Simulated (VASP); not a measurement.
# Sn2Ge (I4/mcm) in VASP: relaxation of cell and atoms with PBE

Aim: the relaxation of cell and atoms of Sn2Ge with PBE.

Program: VASP 6.6.1. These are calculated values, not measurements. Logs are shortened: lines on timing, memory, paths and dates and some standing lists are left out, and cuts for length are marked.

## 1. The structure

It takes space group I4/mcm (No. 140, tetragonal). Conventional cell: a = 6.844 Å, b = 6.844 Å, c = 5.667 Å, α = 90.00°, β = 90.00°, γ = 90.00°. Around Sn (site symmetry m2m) lie 4 Ge at 2.93 Å and 3 Sn at 3.11 to 3.32 Å. Around Ge (site symmetry 422) lie 2 Ge at 2.83 Å and 8 Sn at 2.93 Å.

The cell was built by a generator and needn't be a form met in nature.

## 2. Relaxation of cell and atoms, PBE

The input, INCAR:

```
SYSTEM = Sn2Ge
PREC = Normal
ENCUT = 520
EDIFF = 1E-4
ISMEAR = 0
SIGMA = 0.15
LREAL = .FALSE.
LASPH = .TRUE.
NELM = 60
ALGO = Fast
ISIF = 3
LWAVE = .FALSE.
LCHARG = .FALSE.
GGA = PE
IBRION = 2
NSW = 24
EDIFFG = -0.08
```

The input, KPOINTS:

```
Automatic mesh
0
G
  4 4 4
  0 0 0
```

The input, POSCAR:

```
Sn2Ge
1.0
   -3.4218797000      3.4218797000      2.8336842500
    3.4218797000     -3.4218797000      2.8336842500
    3.4218797000      3.4218797000     -2.8336842500
Sn Ge
4 2
Direct
    0.6604900000      0.1604900000      0.8209800100
    0.1604900000      0.3395100000      0.5000000000
    0.3395100000      0.8395100000      0.1790199900
    0.8395100000      0.6604900000      0.5000000000
    0.2500000000      0.2500000000      0.0000000000
    0.7500000000      0.7500000000      0.0000000000
```

Potentials or basis: VASP PAW PBE potentials, release 64 (Sn_d, Ge_d).

Run with:

```console
cat potpaw_PBE.64/Sn_d/POTCAR potpaw_PBE.64/Ge_d/POTCAR > POTCAR
mpirun -np 1 vasp_std > vasp.out
```

OUTCAR:

```text
SYSTEM = Sn2Ge
   PREC = Normal
   ENCUT = 520
   EDIFF = 1E-4
   ISMEAR = 0
   LREAL = .FALSE.
   LASPH = .TRUE.
   NELM = 60
   ISIF = 3
   GGA = PE
   IBRION = 2
   NSW = 24
   EDIFFG = -0.08

 ion  position               nearest neighbor table
   1  0.660  0.160  0.821-   5 2.93   6 2.93   5 2.93   6 2.93   3 3.11   3 3.32   3 3.32   2 3.59
                             4 3.59   4 3.59   2 3.59   2 3.63   4 3.63   4 3.63   2 3.63
   2  0.160  0.340  0.500-   6 2.93   5 2.93   5 2.93   6 2.93   4 3.11   4 3.32   4 3.32   1 3.59
                             3 3.59   1 3.59   3 3.59   1 3.63   3 3.63   3 3.63   1 3.63
   3  0.340  0.840  0.179-   5 2.93   6 2.93   5 2.93   6 2.93   1 3.11   1 3.32   1 3.32   4 3.59
                             2 3.59   2 3.59   4 3.59   4 3.63   2 3.63   4 3.63   2 3.63
   4  0.840  0.660  0.500-   5 2.93   6 2.93   6 2.93   5 2.93   2 3.11   2 3.32   2 3.32   1 3.59
                             3 3.59   1 3.59   3 3.59   1 3.63   3 3.63   1 3.63   3 3.63
   5  0.250  0.250  0.000-   6 2.83   6 2.83   1 2.93   3 2.93   1 2.93   3 2.93   2 2.93   4 2.93
                             4 2.93   2 2.93
   6  0.750  0.750  0.000-   5 2.83   5 2.83   1 2.93   3 2.93   1 2.93   3 2.93   4 2.93   4 2.93
                             2 2.93   2 2.93

  LATTYP: Found a body centered tetragonal cell.
 ALAT       =     6.8437594000
 C/A-ratio  =     0.8281075019

  Lattice vectors:

 A1 = (  -3.4218797000,   3.4218797000,   2.8336842500)
 A2 = (   3.4218797000,  -3.4218797000,   2.8336842500)
 A3 = (   3.4218797000,   3.4218797000,  -2.8336842500)

Analysis of symmetry for initial positions (statically):
=====================================================================
 Subroutine PRICEL returns:
 Original cell was already a primitive cell.

 Routine SETGRP: Setting up the symmetry group for a
 body centered tetragonal supercell.

 Subroutine GETGRP returns: Found 16 space group operations
 (whereof  8 operations were pure point group operations)
 out of a pool of 16 trial point group operations.

The static configuration has the point symmetry C_4h.
 The point group associated with its full space group is D_4h.

Analysis of symmetry for dynamics (positions and initial velocities):
=====================================================================
 Subroutine PRICEL returns:
 Original cell was already a primitive cell.

 Routine SETGRP: Setting up the symmetry group for a
 body centered tetragonal supercell.

 Subroutine GETGRP returns: Found 16 space group operations
 (whereof  8 operations were pure point group operations)
 out of a pool of 16 trial point group operations.

The dynamic configuration has the point symmetry C_4h.
 The point group associated with its full space group is D_4h.

 Subroutine INISYM returns: Found 16 space group operations
 (whereof  8 operations are pure point group operations),
 and found     1 'primitive' translations

----------------------------------------------------------------------------------------

                                     Primitive cell

  volume of cell :     132.7214

  direct lattice vectors                    reciprocal lattice vectors
    -3.421879700  3.421879700  2.833684250     0.000000000  0.146118521  0.176448735
     3.421879700 -3.421879700  2.833684250     0.146118521  0.000000000  0.176448735
     3.421879700  3.421879700 -2.833684250     0.146118521  0.146118521  0.000000000

  length of vectors
     5.607877298  5.607877298  5.607877298     0.229095565  0.229095565  0.206642794

  position of ions in fractional coordinates (direct lattice)
     0.660490000  0.160490000  0.820980010
     0.160490000  0.339510000  0.500000000
     0.339510000  0.839510000  0.179019990
     0.839510000  0.660490000  0.500000000
     0.250000000  0.250000000  0.000000000
     0.750000000  0.750000000  0.000000000

  ion indices of the primitive-cell ions
   primitive index   ion index
                 1           1
                 2           2
                 3           3
                 4           4
                 5           5
                 6           6

----------------------------------------------------------------------------------------

 KPOINTS: Automatic mesh

Automatic generation of k-mesh.
 Grid dimensions read from file:
 generate k-points for:    4    4    4

 Generating k-lattice:

  Cartesian coordinates                     Fractional coordinates (reciprocal lattice)
     0.000000000  0.036529630  0.044112184     0.250000000  0.000000000 -0.000000000
     0.036529630  0.000000000  0.044112184     0.000000000  0.250000000 -0.000000000
     0.036529630  0.036529630  0.000000000     0.000000000  0.000000000  0.250000000

  Length of vectors
     0.057273891  0.057273891  0.051660698

  Shift w.r.t. Gamma in fractional coordinates (k-lattice)
     0.000000000  0.000000000  0.000000000

 Subroutine IBZKPT returns following result:
 ===========================================

 Found     13 irreducible k-points:

 Following reciprocal coordinates:
            Coordinates               Weight
  0.000000  0.000000  0.000000      1.000000
  0.250000  0.000000 -0.000000      8.000000
  0.500000  0.000000 -0.000000      4.000000
  0.250000  0.250000 -0.000000      8.000000
  0.500000  0.250000 -0.000000     16.000000
 -0.250000  0.250000  0.000000      4.000000
  0.500000  0.500000 -0.000000      2.000000
  0.250000  0.250000  0.250000      2.000000
 -0.250000  0.250000  0.250000      4.000000
  0.500000  0.500000  0.250000      4.000000
 -0.250000  0.500000  0.250000      8.000000
 -0.250000 -0.250000  0.250000      2.000000
  0.500000  0.500000  0.500000      1.000000
   k-points           NKPTS =     13   k-points in BZ     NKDIM =     13   number of bands    NBANDS=     50
   number of dos      NEDOS =    301   number of ions     NIONS =      6
   total plane-waves  NPLWV =  32768
   dimension x,y,z NGX =    32 NGY =   32 NGZ =   32
   dimension x,y,z NGXF=    64 NGYF=   64 NGZF=   64
   ions per type =               4   2
   NGX,Y,Z   is equivalent  to a cutoff of   9.49,  9.49,  9.49 a.u.
   NGXF,Y,Z  is equivalent  to a cutoff of  18.97, 18.97, 18.97 a.u.
 SYSTEM =  Sn2Ge
   PREC   = normal    normal or accurate (medium, high low for compatibility)
   ISTART =      0    job   : 0-new  1-cont  2-samecut
   ICHARG =      2    charge: 1-file 2-atom 10-const
   ISPIN  =      1    spin polarized calculation?
   LNONCOLLINEAR =      F non collinear calculations
   LSORBIT =      F    spin-orbit coupling
   LASPH  =      T    aspherical Exc in radial PAW
   ENCUT  =  520.0 eV  38.22 Ry    6.18 a.u.  10.43 10.43 10.43*2*pi/ulx,y,z
   NELM   =     60;   NELMIN=  2; NELMDL= -5     # of ELM steps
   EDIFF  = 0.1E-03   stopping-criterion for ELM
   LREAL  =      F    real-space projection
   EDIFFG = -.8E-01   stopping-criterion for IOM
   NSW    =     24    number of steps for IOM
   IBRION =      2    ionic relax: 0-MD 1-quasi-New 2-CG
   NFREE  =      1    steps in history (QN), initial steepest desc. (CG)
   ISIF   =      3    stress and relaxation
   ISYM   =      2    0-nonsym 1-usesym 2-fastsym
   POTIM  = 0.5000    time-step for ionic-motion
   TEBEG  =    0.0;   TEEND  =   0.0 temperature during run
   PSTRESS=    0.0 pullay stress
   NELECT =      84.0000    total number of electrons
   NUPDOWN=      -1.0000    fix difference up-down
   EMIN   =  10.00;   EMAX   =-10.00  energy-range for DOS
   EFERMI =   0.00;   METHOD = LEGACY
   ISMEAR =     0;   SIGMA  =   0.15  broadening in eV -4-tet -1-fermi 0-gaus
   EFERMI_NEDOS =   21; number of points for ismear=-14 and -15
   IALGO  =     68    algorithm
   IMIX   =      4    mixing-type and parameters
     AMIX     =   0.40;   BMIX     =  1.00
     AMIX_MAG =   1.60;   BMIX_MAG =  1.00
  volume/ion in A,a.u.               =      22.12       149.27
  Fermi-wavevector in a.u.,A,eV,Ry     =   1.405576  2.656153 26.880261  1.975643
  Thomas-Fermi vector in A             =   2.528023
   LORBIT       =      0    0 simple, 1 ext, 2 COOP (PROOUT), +10 PAW based schemes
   GGA     = PE    functional components
   LHFCALC =     F    Hartree Fock is set to
   AEXX    =    0.0000 exact exchange contribution
   IVDW    =     0    specifies the selected vdW correction
   LEPSILON=     F    determine dielectric tensor
   LRPA    =     F    only Hartree local field effects (RPA)
 conjugate gradient relaxation of ions
 non-spin polarized calculation
 RMM-DIIS sequential band-by-band and
 Gauss-broadening in eV      SIGMA  =   0.15
  energy-cutoff  :      520.00
  volume of cell :      132.72
 maximum number of plane-waves:      3619
   NGX = 21   NGY = 21   NGZ = 21

--------------------------------------- Ionic step        1  -------------------------------------------

 number of electron      84.0000016 magnetization

 Free energy of the ion-electron system (eV)
  ---------------------------------------------------
  ext. energy  EPLUGINS =         0.00000000
  ---------------------------------------------------
  free energy    TOTEN  =       -22.72500000 eV

  energy without entropy =      -22.68234211  energy(sigma->0) =      -22.70367105

------------------------ aborting loop because EDIFF is reached ----------------------------------------

  FORCE on cell =-STRESS in cart. coord.  units (eV):
  Direction    XX          YY          ZZ          XY          YZ          ZX
  --------------------------------------------------------------------------------------
  -------------------------------------------------------------------------------------
  Total        8.4535973      8.4535973      9.9521878      0.0000000     -0.0000000      0.0000000
  in kB      102.0495789    102.0495789    120.1401649      0.0000000     -0.0000000      0.0000000
  external PRESSURE =     108.0797742 kB  Pullay stress =       0.0000000 kB

 VOLUME and BASIS-vectors are now :
 -----------------------------------------------------------------------------
  energy-cutoff  :      520.00
  volume of cell :      132.72
      direct lattice vectors                 reciprocal lattice vectors
    -3.421879700  3.421879700  2.833684250     0.000000000  0.146118521  0.176448735
     3.421879700 -3.421879700  2.833684250     0.146118521  0.000000000  0.176448735
     3.421879700  3.421879700 -2.833684250     0.146118521  0.146118521  0.000000000
[... 241 lines left out ...]
 POSITION                                       TOTAL-FORCE (eV/Angst)
 -----------------------------------------------------------------------------------
      1.10694      4.65429     -0.00000        -0.059244     -0.059244     -0.000000
      2.44040      1.10694      0.00000         0.059244     -0.059244      0.000000
      2.44040     -1.10694      3.06532         0.059244      0.059244      0.000000
      1.10694      2.44040      3.06532        -0.059244      0.059244      0.000000
      0.00000      0.00000      1.53266        -0.000000     -0.000000      0.000000
      0.00000      0.00000      4.59798        -0.000000     -0.000000      0.000000
 -----------------------------------------------------------------------------------
    total drift:                               -0.000000     -0.000000      0.000000

  FREE ENERGIE OF THE ION-ELECTRON SYSTEM (eV)
  ---------------------------------------------------
  free  energy   TOTEN  =       -23.4096691058 eV

  energy  without entropy=      -23.3605516763  energy(sigma->0) =      -23.38511039

--------------------------------------- Ionic step        8  -------------------------------------------

 number of electron      83.9999766 magnetization

 Free energy of the ion-electron system (eV)
  ---------------------------------------------------
  ext. energy  EPLUGINS =         0.00000000
  ---------------------------------------------------
  free energy    TOTEN  =       -23.40963829 eV

  energy without entropy =      -23.36053938  energy(sigma->0) =      -23.38508884

 E-fermi :   7.1175     XC(G=0): -10.3340

 val. band max:        7.1101301578   @ k =   0.5000   0.0000  -0.0000
 cond. band min:       7.1346332249   @ k =  -0.2500   0.2500   0.2500
 fundamental gap:      0.0245030671
 Fermi energy:         7.1174774328

 k-point     1 :       0.0000    0.0000    0.0000
  band No.  band energies     occupation
      1     -17.4620      2.00000
      2     -17.4397      2.00000
      3     -17.4397      2.00000
      4     -17.4161      2.00000
      5     -17.4146      2.00000
      6     -17.4132      2.00000
[... 700 lines left out ...]
 POSITION                                       TOTAL-FORCE (eV/Angst)
 -----------------------------------------------------------------------------------
      1.10535      4.65049     -0.00000        -0.015352     -0.015352     -0.000000
      2.43979      1.10535      0.00000         0.015352     -0.015352     -0.000000
      2.43979     -1.10535      3.06848         0.015352      0.015352      0.000000
      1.10535      2.43979      3.06848        -0.015352      0.015352     -0.000000
      0.00000      0.00000      1.53424         0.000000     -0.000000     -0.000000
      0.00000      0.00000      4.60273         0.000000     -0.000000     -0.000000
 -----------------------------------------------------------------------------------
    total drift:                               -0.000000      0.000000      0.000000

  FREE ENERGIE OF THE ION-ELECTRON SYSTEM (eV)
  ---------------------------------------------------
  free  energy   TOTEN  =       -23.4096382913 eV

  energy  without entropy=      -23.3605393839  energy(sigma->0) =      -23.38508884

 reached required accuracy - stopping structural energy minimisation
```

Run time: 3.6 min. Hardware: 1 thread of Intel Xeon Platinum 8488C (Sapphire Rapids), shared host; peak memory 0.22 GiB.

Results:

| Quantity | Value |
| --- | --- |
| Free energy | -23.4096 eV |
| Relaxed volume | 25.71 Å³/atom |
| Relaxed cell | a = 5.878 Å, b = 5.878 Å, c = 5.878 Å, α = 105.81°, β = 105.81°, γ = 117.06° |
| Space group after relaxing (to 0.05 Å) | I4/mcm (No. 140) |
| Energy gained by relaxing | 114.1 meV/atom |
| Ionic steps | 8 |
| Pressure after relaxing | -0.1 GPa |
| Largest force after relaxing | 0.022 eV/Å |
| Band gap on the k mesh | none (metal or under the smearing width) |

Forces on the atoms (eV/Å):
```
Sn  -0.015 -0.015  0.000
Sn   0.015 -0.015  0.000
Sn   0.015  0.015  0.000
Sn  -0.015  0.015  0.000
Ge   0.000  0.000  0.000
Ge   0.000  0.000  0.000
```

The path:
| step | energy change (eV) | largest force (eV/Å) | pressure (GPa) | volume (Å³) |
| --- | --- | --- | --- | --- |
| 1 | 0.0000 | 0.4960 | 10.81 | 132.72 |
| 2 | -0.5840 | 0.1011 | -3.22 | 163.49 |
| 3 | -0.6574 | 0.2000 | 0.13 | 154.19 |
| 4 | -0.6575 | 0.1635 | -0.39 | 154.89 |
| 5 | -0.6716 | 0.1241 | -0.48 | 154.72 |
| 6 | -0.6830 | 0.0076 | -0.10 | 154.12 |
| 7 | -0.6847 | 0.0838 | -0.18 | 154.29 |
| 8 | -0.6846 | 0.0217 | -0.06 | 154.26 |

Final structure:
```
Sn Ge
1.0
    -3.54514    3.54514    3.06848
     3.54514   -3.54514    3.06848
     3.54514    3.54514   -3.06848
Sn Ge
4 2
Direct
  0.65590 0.15590 0.81179
  0.15590 0.34410 0.50000
  0.34410 0.84410 0.18821
  0.84410 0.65590 0.50000
  0.25000 0.25000 0.00000
  0.75000 0.75000 0.00000
```

Caveat: the volume moved by over 15 % at a fixed basis, so the end points are rough; the relaxation stopped at a loose force limit of 0.08 eV/Å, so its end isn't a converged minimum.
